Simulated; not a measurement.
Molecular dynamics on a 1×1×1 supercell (4 atoms) of ZnGeAs2 (ordering on zincblende), relaxed with r2SCAN. Forces come from r2SCAN: Langevin thermostat and barostat (NPT), 2200 K, steps of 1 fs. Classical nuclei, no spin polarisation; a few dozen steps show the first response, not equilibrium. The structure comes from a prototype and may be hypothetical.

```yaml
crystal:
  lattice:
    - [2.0113925591, 1.1612780354, 6.5032812309]
    - [-2.0113925591, 1.1612780354, 6.5032812309]
    - [0.0, -2.3225560709, 6.5032812309]
  atoms:
    - { symbol: Zn, position: [1.0083023604, 0.0083023604, 0.0083023604] }
    - { symbol: Ge, position: [0.4928724512, 0.4928724512, 0.4928724512] }
    - { symbol: As, position: [0.3707354397, 0.3707354397, 0.3707354397] }
    - { symbol: As, position: [0.8780897488, 0.8780897488, 0.8780897488] }
kpoints:
  mp_grid: { grid: [4, 4, 4] }
hamiltonian:
  xc: r2scan
scf:
  occupations: { method: fermi_dirac, width: 0.19 }
md:
  ensemble: npt_langevin
  temperature: 2200
  timestep: 1.0
  n_steps: 30
  initial_velocities: maxwell_boltzmann
  seed: 1001
```

Command: `dft run input.yaml --threads 4 --pin off --max-ram 3686MiB --backend cpu --events-out ev --progress --plain --runs-dir out`.

Q: What wall time did it need on 4 threads of Arm Neoverse N1, with other jobs on the host, and how much host memory at the peak?

A: About 5.6 min, with a peak of 0.71 GiB.

```tsv
step	t (fs)	T (K)	free energy F from step 0 (meV/atom)	kinetic energy (meV/atom)	pressure (GPa)	volume (Å³/atom)	largest force (eV/Å)
0	0	1650	0.0	213.3	1.40	22.79	0.27
1	1	1435	0.5	185.5	1.29	22.78	0.25
2	2	1433	1.7	185.3	1.34	22.76	0.29
3	3	1783	3.5	230.5	1.61	22.75	0.35
4	4	1745	6.0	225.6	1.64	22.74	0.44
5	5	1586	9.1	205.0	1.60	22.74	0.54
6	6	1632	12.7	211.0	1.69	22.74	0.66
7	7	1864	17.1	240.9	1.91	22.73	0.78
8	8	1959	22.4	253.3	2.09	22.72	0.92
9	9	2010	28.7	259.8	2.25	22.71	1.08
10	10	1982	35.9	256.2	2.37	22.71	1.26
11	11	1991	43.9	257.3	2.50	22.71	1.44
12	12	1933	52.6	249.9	2.58	22.71	1.64
13	13	1900	62.1	245.6	2.68	22.72	1.83
14	14	1766	71.9	228.3	2.69	22.74	2.03
15	15	1679	81.7	217.1	2.71	22.78	2.21
16	16	1585	92.2	204.9	2.73	22.80	2.40
17	17	1413	103.2	182.7	2.73	22.83	2.58
18	18	1566	114.6	202.4	2.91	22.86	2.76
19	19	1095	125.7	141.5	2.72	22.89	2.93
20	20	1000	136.4	129.3	2.79	22.91	3.09
21	21	1058	147.5	136.7	2.98	22.92	3.25
22	22	935	159.0	120.9	3.05	22.94	3.42
23	23	864	170.6	111.7	3.16	22.96	3.58
24	24	791	182.0	102.2	3.28	22.97	3.74
25	25	631	192.2	81.6	3.33	22.98	3.87
26	26	666	201.5	86.1	3.46	23.00	3.99
27	27	630	211.2	81.5	3.53	23.02	4.10
28	28	698	221.2	90.3	3.66	23.05	4.22
29	29	708	231.2	91.5	3.76	23.08	4.33
30	30	596	240.0	77.1	3.77	23.11	4.42
```

The temperature goes from 1650 K to 596 K in 30 fs. The thermostat hasn't had time to restore it. The atoms start on their lattice sites with kinetic energy alone, so much of it first passes into potential energy. The first value is 3/4 of the setting, since velocities are drawn without the motion of the centre of mass and T is counted over all atoms.

Positions (Å) and forces (eV/Å) at step 30:
```
cell (Å): 2.021 1.167 6.534; -2.021 1.167 6.534; 0.000 -2.333 6.534
Zn   2.170   1.217   6.861    -1.102  -0.176  -0.713
Ge  -0.119  -0.212   9.696     3.244   2.243  -1.998
As   0.020   0.009   7.183     1.005   0.055   1.065
As   0.128   0.126  17.159    -3.148  -2.123   1.646
```

Overlapping bands make a metal at that level, for which these meshes are coarse; small forces, stresses and energy differences are uncertain. A small overlap in a semilocal functional can be an artefact that a hybrid or GW lifts.
